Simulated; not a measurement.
Input

```yaml
crystal:
  lattice:
    - [-2.245591907, 2.245591907, 1.2260931812]
    - [2.245591907, -2.245591907, 1.2260931812]
    - [2.245591907, 2.245591907, -1.2260931812]
  atoms:
    - { symbol: Fe, position: [0.0, 0.0, 0.0], spin: 2.5 }
    - { symbol: Fe, position: [0.75, 0.25, 0.5], spin: -2.5 }
hamiltonian:
  xc: r2scan
  pseudopotentials:
    kind: paw
    paw:
      Fe: "pseudopotentials/Fe.paw"
basis:
  ecutwfc: 500
  fft_grid_basis: typed
kpoints:
  mp_grid: { grid: [14, 14, 10], shift: [0, 0, 0] }
magnetization:
  spin_polarized: true
scf:
  occupations: { method: fermi_dirac, width: 0.05 }
relax:
  max_steps: 60
  f_tol: 0.01
  cell: {}
```

Terminal output

```
Warning: crystal.symmetry: narrowed to the stabiliser of the k-point mesh — unitary ops 8 → 2; excluded 6 operations that carry a point of the 14×14×10 mesh (shift [0, 0, 0]) off the mesh (the run samples exactly the mesh kpoints.mp_grid names, as under crystal.symmetry.detect: false, and its converged state has the mesh's symmetry, not the crystal's; ε∞, the Born charges and the force constants of a linear response (`dielectric:` by the response, `phonons.method: dfpt`) are averaged over those of the crystal's operations that the state keeps within a tolerance, where `mesh_tensors`, `unaveraged_element` or `gamma_mean_max_change_ev_ang2` stands beside them; a row that `dielectric.field_direction` solves alone is averaged likewise, with nothing beside; a Γ-centred mesh of equal divisions is mapped onto itself by every operation and keeps the whole group, as does a half-shifted one under kpoints.further_shifts: images)
Engine: dft, x86_64-unknown-linux-gnu
Pseudopotentials: kind: paw
Pseudopotential: Fe, paw, valence charge 16, recommended cutoff 500 eV (meta_gga) 
Functional definition: r2SCAN
  parameter k0 = 0.174
  parameter k1 = 0.065
  parameter a1 = 4.9479
  exchange = r2scan_x(k0 = k0, k1 = k1, a1 = a1)
  correlation = r2scan_c
Crystal: 2 atoms, lattice volume = 24.731 Å³
Basis set: ecut = 500 eV, 617 PW (Γ), exchange–correlation on 100×100×100 points (64 copies of the dense FFT grid, shifted against one another)
Bands: 23, of which v1, the nominal top of the filled ones, is band 16 counted from 1 (15 counted from 0)
Symmetry: 2 space group operations
k-points: 534 of 1960 (time reversal used)
Non-local potential: Fe, projectors of the file, l = 0: 3, l = 1: 2, l = 2: 3, l = 3: 1
PAW form: soft (Blöchl's): semilocal exchange-correlation on the pseudo side does not see the compensation charge
PAW frozen core: Fe, regenerated for the run's functional (the file was generated under x = pbe(κ = 0.804, μ = 0.2195149727645171), c = pbe(β = 0.06672455060314922))
PAW one-centre angular grid: Fe, 590 points (default); XC on 160 Gauss nodes
Initial density: superposition of atomic densities (chi_scale 0.1, normalization cell)
Starting moments: Σ|m| = 5 μB on 2 of 2 sites
Initial wavefunctions: pseudopotential atomic-orbital guess
Functional: x = r2scan, c = r2scan; τ floored in thin density (d = 2e-4 eV/Å³)
SCF iter   1: F=—  HF=-8969.166030 eV  |F-HF|=—  |Δ(HF+E_count)|=         —  Δρ=5.86e-2 (↑5.86e-2 ↓5.86e-2)  dr2=1.52e0  dr2_τ=1.26e-2  dr2_m=2.28e-1  M=-0.000 μB ∫|m|=5.056 μB  β_m=0.30  ethr=3.10e-3  ⟨swp⟩=5.0  Hψ=94220  notcnv=0  defer=49
Mixer restart at iter 1: flushing history
SCF iter   2: F=—  HF=-8968.918049 eV  |F-HF|=—  |Δ(HF+E_count)|=   2.48e-1  Δρ=3.33e-2 (↑3.33e-2 ↓3.33e-2)  dr2=1.66e-1  dr2_τ=1.17e-2  dr2_m=1.86e-1  M=-0.000 μB ∫|m|=5.117 μB  β_m=0.30  ethr=3.10e-3  ⟨swp⟩=2.7  Hψ=44909  notcnv=0  defer=782  κ⁻¹=1.0e0(r=1)
SCF iter   3: F=—  HF=-8969.411822 eV  |F-HF|=—  |Δ(HF+E_count)|=         —  Δρ=3.43e-2 (↑3.43e-2 ↓3.43e-2)  dr2=1.64e-1  dr2_τ=3.56e-3  dr2_m=1.99e-1  M=-0.000 μB ∫|m|=5.294 μB  β_m=1.00  ethr=5.19e-4  ⟨swp⟩=2.8  Hψ=38731  notcnv=0  defer=780
Mixer restart at iter 3: flushing history
SCF iter   4: F=—  HF=-8970.286738 eV  |F-HF|=—  |Δ(HF+E_count)|=   8.75e-1  Δρ=5.15e-2 (↑5.15e-2 ↓5.15e-2)  dr2=1.76e0  dr2_τ=2.66e-3  dr2_m=5.44e-3  M=-0.000 μB ∫|m|=5.222 μB  β_m=0.30  ethr=1.56e-4  ⟨swp⟩=3.1  Hψ=55866  notcnv=0  defer=782
...
SCF iter  12: F=—  HF=-8970.340724 eV  |F-HF|=—  |Δ(HF+E_count)|=   1.06e-6  Δρ=1.29e-5 (↑1.28e-5 ↓1.29e-5)  dr2=1.09e-8  dr2_τ=6.23e-10  dr2_m=2.76e-8  M=-0.000 μB ∫|m|=5.381 μB  β_m=0.36  ethr=2.27e-10  ⟨swp⟩=3.7  Hψ=59545  notcnv=0  defer=24  κ⁻¹=4.3e-6(r=8)
SCF iter  13: F=-8970.340724 eV  HF=-8970.340724 eV  |F-HF|=1.88e-8  |Δ(HF+E_count)|=   1.34e-7  Δρ=6.45e-6 (↑6.39e-6 ↓6.45e-6)  dr2=6.44e-9  dr2_τ=3.40e-10  dr2_m=4.98e-9  M=-0.000 μB ∫|m|=5.381 μB  ethr=3.40e-11  ⟨swp⟩=2.9  Hψ=103535  notcnv=0
SCF 8 converged in 13 iterations: F = -8970.340724 eV  dr2 = 6.44e-9
relax step   8: F+E_penalty+E_count = -8970.34072428 eV  Δ(F+E_penalty+E_count) = -1.319e-1 eV  max|allowed force component| = 5.886e-3 eV/Å  Δτ_max = 0.0005 Å  P = -1.724 GPa  Ω = 24.828 Å³  energy of the carried Pulay correction = -2.622e-4 eV  (13 SCF iters, dr2 threshold 2.00e-7 eV, accepted)
Crystal: 2 atoms, lattice volume = 24.114 Å³
Basis set: ecut = 500 eV, 615 PW (Γ), exchange–correlation on 100×100×100 points (64 copies of the dense FFT grid, shifted against one another)
iter 1 solved again at ethr=6.07e-5 eV; its pass at ethr=3.10e-3 eV (dr2=1.94e-2 eV) is discarded
SCF iter   1: F=—  HF=-8970.309561 eV  |F-HF|=—  |Δ(HF+E_count)|=         —  Δρ=8.05e-3 (↑8.05e-3 ↓8.05e-3)  dr2=2.21e-2  dr2_τ=3.79e-2  dr2_m=4.70e-3  M=-0.000 μB ∫|m|=5.343 μB  β_m=0.30  ethr=6.07e-5  ⟨swp⟩=2.0  Hψ=193933  notcnv=0
SCF iter   2: F=—  HF=-8970.486365 eV  |F-HF|=—  |Δ(HF+E_count)|=   1.77e-1  Δρ=5.30e-3 (↑5.30e-3 ↓5.30e-3)  dr2=2.47e-3  dr2_τ=2.14e-4  dr2_m=3.32e-3  M=-0.000 μB ∫|m|=5.361 μB  β_m=0.30  ethr=6.07e-5  ⟨swp⟩=3.3  Hψ=56096  notcnv=0  defer=2  κ⁻¹=1.0e0(r=1)
SCF iter   3: F=—  HF=-8970.491992 eV  |F-HF|=—  |Δ(HF+E_count)|=   5.63e-3  Δρ=4.39e-3 (↑4.39e-3 ↓4.39e-3)  dr2=1.52e-3  dr2_τ=8.98e-5  dr2_m=2.40e-3  M=-0.000 μB ∫|m|=5.365 μB  β_m=0.30  ethr=7.72e-6  ⟨swp⟩=2.0  Hψ=44368  notcnv=0  κ⁻¹=5.8e-3(r=2)
SCF iter   4: F=—  HF=-8970.503605 eV  |F-HF|=—  |Δ(HF+E_count)|=   1.16e-2  Δρ=2.49e-3 (↑2.49e-3 ↓2.49e-3)  dr2=4.01e-4  dr2_τ=1.84e-5  dr2_m=8.14e-4  M=-0.000 μB ∫|m|=5.378 μB  β_m=0.30  ethr=4.74e-6  ⟨swp⟩=3.6  Hψ=61384  notcnv=0  defer=26  κ⁻¹=1.4e-3(r=3)
SCF iter   5: F=—  HF=-8970.506889 eV  |F-HF|=—  |Δ(HF+E_count)|=   3.28e-3  Δρ=1.75e-3 (↑1.75e-3 ↓1.75e-3)  dr2=2.58e-4  dr2_τ=1.50e-5  dr2_m=3.88e-4  M=-0.000 μB ∫|m|=5.386 μB  β_m=0.30  ethr=1.25e-6  ⟨swp⟩=2.7  Hψ=52810  notcnv=0  defer=32  κ⁻¹=5.0e-4(r=4)
SCF iter   6: F=—  HF=-8970.508958 eV  |F-HF|=—  |Δ(HF+E_count)|=   2.07e-3  Δρ=7.34e-4 (↑7.34e-4 ↓7.34e-4)  dr2=3.49e-5  dr2_τ=1.85e-6  dr2_m=7.65e-5  M=-0.000 μB ∫|m|=5.390 μB  β_m=0.30  ethr=8.08e-7  ⟨swp⟩=2.4  Hψ=47546  notcnv=0  defer=66  κ⁻¹=2.4e-4(r=5)
SCF iter   7: F=—  HF=-8970.509362 eV  |F-HF|=—  |Δ(HF+E_count)|=   4.04e-4  Δρ=4.75e-4 (↑4.75e-4 ↓4.75e-4)  dr2=1.32e-5  dr2_τ=7.47e-7  dr2_m=3.90e-5  M=-0.000 μB ∫|m|=5.391 μB  β_m=0.30  ethr=1.09e-7  ⟨swp⟩=3.0  Hψ=57776  notcnv=0  defer=84  κ⁻¹=3.2e-5(r=6)
SCF iter   8: F=—  HF=-8970.509466 eV  |F-HF|=—  |Δ(HF+E_count)|=   1.04e-4  Δρ=2.43e-4 (↑2.42e-4 ↓2.43e-4)  dr2=4.57e-6  dr2_τ=2.54e-7  dr2_m=8.86e-6  M=-0.000 μB ∫|m|=5.389 μB  β_m=0.61  ethr=4.13e-8  ⟨swp⟩=2.2  Hψ=45094  notcnv=0  defer=102  κ⁻¹=1.4e-5(r=7)
SCF iter   9: F=—  HF=-8970.509504 eV  |F-HF|=—  |Δ(HF+E_count)|=   3.75e-5  Δρ=9.58e-5 (↑9.34e-5 ↓9.58e-5)  dr2=1.43e-6  dr2_τ=3.48e-8  dr2_m=8.29e-7  M=-0.000 μB ∫|m|=5.388 μB  β_m=0.84  ethr=1.43e-8  ⟨swp⟩=3.0  Hψ=56263  notcnv=0  defer=114  κ⁻¹=7.6e-6(r=8)
SCF iter  10: F=—  HF=-8970.509508 eV  |F-HF|=—  |Δ(HF+E_count)|=   3.96e-6  Δρ=4.68e-5 (↑4.52e-5 ↓4.68e-5)  dr2=4.43e-7  dr2_τ=6.95e-9  dr2_m=3.94e-8  M=-0.000 μB ∫|m|=5.388 μB  β_m=1.00  ethr=4.46e-9  ⟨swp⟩=2.0  Hψ=42729  notcnv=0  defer=116  κ⁻¹=6.9e-5(r=8)
SCF iter  11: F=—  HF=-8970.509509 eV  |F-HF|=—  |Δ(HF+E_count)|=   1.37e-6  Δρ=3.06e-5 (↑3.05e-5 ↓3.06e-5)  dr2=1.45e-7  dr2_τ=2.88e-9  dr2_m=1.53e-8  M=-0.000 μB ∫|m|=5.388 μB  β_m=1.00  ethr=1.39e-9  ⟨swp⟩=2.2  Hψ=38454  notcnv=0  defer=119  κ⁻¹=1.3e-5(r=8)
SCF iter  12: F=—  HF=-8970.509510 eV  |F-HF|=—  |Δ(HF+E_count)|=   9.58e-7  Δρ=1.72e-5 (↑1.71e-5 ↓1.72e-5)  dr2=4.23e-8  dr2_τ=9.27e-10  dr2_m=1.29e-8  M=-0.000 μB ∫|m|=5.388 μB  β_m=1.00  ethr=4.54e-10  ⟨swp⟩=2.1  Hψ=42966  notcnv=0  defer=120  κ⁻¹=2.1e-5(r=8)
```

The calculation hadn't finished when its time ran out.

Timing: the r2SCAN relaxation behind this (2 atoms in its input) was stopped at its time limit after 30 min of wall time on one thread of Intel Xeon Platinum 8259CL (Skylake/Cascade Lake). Command: `dft run input.yaml --threads 1 --pin off --max-ram 3584MiB --backend cpu --events-out ev --progress --plain --runs-dir out`. The host was shared, and the program was a development build.
